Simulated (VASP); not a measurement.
# MoS2 in VASP: single point with r2SCAN+rVV10

Aim: the single point of MoS2 with r2SCAN+rVV10.

Everything below comes from runs of VASP 6.6.1. Logs are shortened: lines on timing, memory, paths and dates and some standing lists are left out, and cuts for length are marked.

### 1 The slab as given

The cell holds a slab with vacuum, 3 atoms: a = 3.172 Å, b = 3.172 Å, c = 30.362 Å, α = 90.00°, β = 90.00°, γ = 120.00°.

The cell was built by a generator and needn't be a form met in nature.

### 2 Single point, r2SCAN+rVV10

The input, POSCAR:

```
MoS2
1.0
    3.1724512775      0.0000000000      0.0000000000
   -1.5862256388      2.7474233986      0.0000000000
    0.0000000000      0.0000000000     30.3619365903
S Mo
2 1
Direct
    0.6666666667      0.3333333333      0.6427622658
    0.6666666667      0.3333333333      0.7491944151
    0.3333333333      0.6666666667      0.6986457502
```

The input, INCAR.step1:

```
  ALGO = Normal
  DIPOL = 0.5 0.5 0.697
  EDIFF = 1E-4
  ENCUT = 520
  GGA = PE
  IDIPOL = 3
  ISMEAR = 0
  LASPH = True
  LCHARG = False
  LDIPOL = True
  LREAL = False
  LWAVE = True
  NBANDS = 20
  NELM = 100
  PREC = Accurate
  SIGMA = 0.04
```

The input, INCAR.step2:

```
  ALGO = Normal
  BPARAM = 11.95
  CPARAM = 0.0093
  DIPOL = 0.5 0.5 0.697
  EDIFF = 1E-6
  ENCUT = 520
  IDIPOL = 3
  ISIF = 2
  ISMEAR = 0
  ISTART = 1
  IVDW_NL = 2
  LASPH = True
  LCHARG = False
  LDIPOL = True
  LMIXTAU = True
  LREAL = False
  LUSE_VDW = True
  LWAVE = False
  METAGGA = R2SCAN
  NBANDS = 20
  NELM = 100
  PREC = Accurate
  SIGMA = 0.04
```

The input, KPOINTS:

```
k-points
0
Gamma
  15 15 1
```

Potentials or basis: VASP PAW PBE potentials, release 64 (S, Mo_sv).

Launch:

```
> cat potpaw_PBE.64/S/POTCAR potpaw_PBE.64/Mo_sv/POTCAR > POTCAR
> cp INCAR.step1 INCAR
> mpirun -np 1 vasp_std > vasp.out
> cp INCAR.step2 INCAR
> mpirun -np 1 vasp_std > vasp.out
```

OUTCAR:

```text
BPARAM = 11.95
   EDIFF = 1E-6
   ENCUT = 520
   ISIF = 2
   ISMEAR = 0
   ISTART = 1
   IVDW_NL = 2
   LASPH = True
   LREAL = False
   METAGGA = R2SCAN
   NELM = 100
   PREC = Accurate

 ion  position               nearest neighbor table
   1  0.667  0.333  0.643-   3 2.50   3 2.50   3 2.50
   2  0.667  0.333  0.749-   3 2.39   3 2.39   3 2.39
   3  0.333  0.667  0.699-   2 2.39   2 2.39   2 2.39   1 2.50   1 2.50   1 2.50

  LATTYP: Found a hexagonal cell.
 ALAT       =     3.1724512775
 C/A-ratio  =     9.5704973645

  Lattice vectors:

 A1 = (   3.1724512775,   0.0000000000,   0.0000000000)
 A2 = (  -1.5862256388,   2.7474233986,   0.0000000000)
 A3 = (   0.0000000000,   0.0000000000,  30.3619365903)

Analysis of symmetry for initial positions (statically):
=====================================================================
 Subroutine PRICEL returns:
 Original cell was already a primitive cell.

 Routine SETGRP: Setting up the symmetry group for a
 hexagonal supercell.

 Subroutine GETGRP returns: Found  6 space group operations
 (whereof  6 operations were pure point group operations)
 out of a pool of 24 trial point group operations.

The static configuration has the point symmetry C_3v.

Analysis of symmetry for dynamics (positions and initial velocities):
=====================================================================
 Subroutine PRICEL returns:
 Original cell was already a primitive cell.

 Routine SETGRP: Setting up the symmetry group for a
 hexagonal supercell.

 Subroutine GETGRP returns: Found  6 space group operations
 (whereof  6 operations were pure point group operations)
 out of a pool of 24 trial point group operations.

The dynamic configuration has the point symmetry C_3v.

 Subroutine INISYM returns: Found  6 space group operations
 (whereof  6 operations are pure point group operations),
 and found     1 'primitive' translations

----------------------------------------------------------------------------------------

                                     Primitive cell

  volume of cell :     264.6367

  direct lattice vectors                    reciprocal lattice vectors
     3.172451277  0.000000000  0.000000000     0.315213667  0.181988695  0.000000000
    -1.586225639  2.747423399  0.000000000     0.000000000  0.363977391  0.000000000
     0.000000000  0.000000000 30.361936590     0.000000000  0.000000000  0.032935976

  length of vectors
     3.172451277  3.172451278 30.361936590     0.363977391  0.363977391  0.032935976

[... 89 lines left out ...]
   ISYM   =      2    0-nonsym 1-usesym 2-fastsym
   POTIM  = 0.5000    time-step for ionic-motion
   TEBEG  =    0.0;   TEEND  =   0.0 temperature during run
   PSTRESS=    0.0 pullay stress
   NELECT =      26.0000    total number of electrons
   NUPDOWN=      -1.0000    fix difference up-down
   EMIN   =  10.00;   EMAX   =-10.00  energy-range for DOS
   EFERMI =   0.00;   METHOD = LEGACY
   ISMEAR =     0;   SIGMA  =   0.04  broadening in eV -4-tet -1-fermi 0-gaus
   EFERMI_NEDOS =   21; number of points for ismear=-14 and -15
   IALGO  =     38    algorithm
   IMIX   =      4    mixing-type and parameters
     AMIX     =   0.40;   BMIX     =  1.00
     AMIX_MAG =   1.60;   BMIX_MAG =  1.00
  volume/ion in A,a.u.               =      88.21       595.29
  Fermi-wavevector in a.u.,A,eV,Ry     =   0.755410  1.427518  7.764082  0.570644
  Thomas-Fermi vector in A             =   1.853298
   LORBIT       =      0    0 simple, 1 ext, 2 COOP (PROOUT), +10 PAW based schemes
   METAGGA = R2SCAN    functional components
   LHFCALC =     F    Hartree Fock is set to
   AEXX    =    0.0000 exact exchange contribution
   IVDW_NL    =     2    kernel type
   BPARAM     =11.9500
   IVDW    =     0    specifies the selected vdW correction
   LEPSILON=     F    determine dielectric tensor
   LRPA    =     F    only Hartree local field effects (RPA)
 non-spin polarized calculation
 Gauss-broadening in eV      SIGMA  =   0.04
  energy-cutoff  :      520.00
  volume of cell :      264.64
 maximum number of plane-waves:      7162
 NGX is ok and might be reduce to    24
   NGX = 11   NGY = 11   NGZ =113

 number of electron      25.9999999 magnetization

 dipolmoment           0.000000      0.000000      0.002619 electrons x Angstroem

 Free energy of the ion-electron system (eV)
  ---------------------------------------------------
  ext. energy  EPLUGINS =         0.00000000
  ---------------------------------------------------
  free energy    TOTEN  =       -44.19476349 eV

  energy without entropy =      -44.19476349  energy(sigma->0) =      -44.19476349

 E-fermi :  -3.2607     XC(G=0):  -2.5882

 val. band max:       -3.5244490866   @ k =   0.3333   0.3333   0.0000
 cond. band min:      -1.6637617958   @ k =   0.2000   0.1333   0.0000
 fundamental gap:      1.8606872908
 Fermi energy:        -3.2606719511

 k-point     1 :       0.0000    0.0000    0.0000
  band No.  band energies     occupation
      1     -66.3448      2.00000
      2     -39.7482      2.00000
      3     -39.5165      2.00000
      4     -39.5165      2.00000
      5     -18.1548      2.00000
      6     -16.9366      2.00000
[... 541 lines left out ...]
     19       5.6376      0.00000
     20       6.2496      0.00000

 [... further k-points ...]

------------------------ aborting loop because EDIFF is reached ----------------------------------------

 vacuum level on the upper side and lower side of the slab       (xc-potential included)         0.072         0.015

  FORCE on cell =-STRESS in cart. coord.  units (eV):
  Direction    XX          YY          ZZ          XY          YZ          ZX
  --------------------------------------------------------------------------------------
  -------------------------------------------------------------------------------------
  Total       -0.8537977     -0.8537977     -3.3475147      0.0000000      0.0000000      0.0000000
  in kB       -5.1691075     -5.1691075    -20.2667004      0.0000000      0.0000000      0.0000000
  external PRESSURE =     -10.2016385 kB  Pullay stress =       0.0000000 kB

 VOLUME and BASIS-vectors are now :
 -----------------------------------------------------------------------------
  energy-cutoff  :      520.00
  volume of cell :      264.64
      direct lattice vectors                 reciprocal lattice vectors
     3.172451277  0.000000000  0.000000000     0.315213667  0.181988695  0.000000000
    -1.586225639  2.747423399  0.000000000     0.000000000  0.363977391  0.000000000
     0.000000000  0.000000000 30.361936590     0.000000000  0.000000000  0.032935976

 POSITION                                       TOTAL-FORCE (eV/Angst)
 -----------------------------------------------------------------------------------
      1.58623      0.91581     19.51551         0.000000     -0.000000      2.078948
      1.58623      0.91581     22.74699        -0.000000      0.000000      0.131927
     -0.00000      1.83162     21.21224         0.000000      0.000000     -2.210875
 -----------------------------------------------------------------------------------
    total drift:                                0.000000     -0.000001     -0.000247

  FREE ENERGIE OF THE ION-ELECTRON SYSTEM (eV)
  ---------------------------------------------------
  free  energy   TOTEN  =       -44.1947634932 eV

  energy  without entropy=      -44.1947634932  energy(sigma->0) =      -44.19476349

 vacuum level on the upper side and lower side of the slab         2.667         2.612
```

Run time: 13 min. Hardware: 1 thread of Intel Xeon Platinum 8488C (Sapphire Rapids), shared host; peak memory 0.93 GiB.

Results:

* Free energy: -44.1948 eV
* Largest force: 2.211 eV/Å
* Band gap on the k mesh: 1.86 eV, indirect (least direct gap 1.91 eV)

Forces on the atoms (eV/Å):
```
S    0.000  0.000  2.079
S    0.000  0.000  0.132
Mo   0.000  0.000 -2.211
```

Levels at points of the mesh, in eV from the valence-band top:
| k point | band 11 | band 12 | band 13 | band 14 | band 15 | band 16 |
| --- | --- | --- | --- | --- | --- | --- |
| (0.00, 0.00, 0.00) | -1.26 | -1.26 | -0.11 | 2.75 | 2.75 | 3.26 |

Caveat: the PAW data sets were made with another functional, which shifts forces and pressure a little.
